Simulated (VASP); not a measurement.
Write the native input for VASP 6.6.1 that does the following.

* Task: single point
* Functional: PBE
* Potentials or basis: VASP PAW PBE potentials, release 64 (Ti_sv, Te)
* Cutoff: 520 eV
* k mesh: 10 × 10 × 10
* Occupations: fermi-dirac, width 0.03 eV
* Spin: no spin polarisation
* Dipole correction: no
* Further INCAR settings: ALGO = Fast; EDIFF = 1e-07; NBANDS = 16

The structure of TiTe lies in POSCAR:

```
TiTe
1.0
   -0.0468767952      3.1251196778      3.1251196778
    3.1251196778     -0.0468767952      3.1251196778
    3.0782428826      3.0782428826      0.0000000000
Ti Te
1 1
Direct
    0.0000000000      0.0000000000      0.0000000000
    0.2500000000      0.2500000000      0.2500000000
```

The cell comes from a database or a generator and needn't be the stable form of this composition.

The cell isn't the ideal one: xy shear strain of -3 %.

These files were run (other wordings do the same):

INCAR

```
SYSTEM = TiTe
ALGO = Fast
EDIFF = 1E-7
ENCUT = 520
GGA = PE
ISIF = 2
ISMEAR = -1
LASPH = .TRUE.
LCHARG = .TRUE.
LELF = .TRUE.
LREAL = .FALSE.
LVHAR = .TRUE.
LWAVE = .FALSE.
NBANDS = 16
NELM = 100
PREC = Accurate
SIGMA = 0.03
```

KPOINTS

```
k-points
0
G
  10 10 10
  0 0 0
```

Potentials or basis: VASP PAW PBE potentials, release 64 (Ti_sv, Te).

Command:

```console
$ cat potpaw_PBE.64/Ti_sv/POTCAR potpaw_PBE.64/Te/POTCAR > POTCAR
$ mpirun -np 1 vasp_std > vasp.out
```

It gave:

| Item | Value |
| --- | --- |
| Pressure | -0.2 GPa |
| Largest force | 0.333 eV/Å |
| Band gap on the k mesh | none (metal or under the smearing width) |

It took 4.2 min on 1 thread of Intel(R) Xeon(R) Platinum 8488C (Sapphire Rapids), on a shared host, peak memory 0.32 GiB.
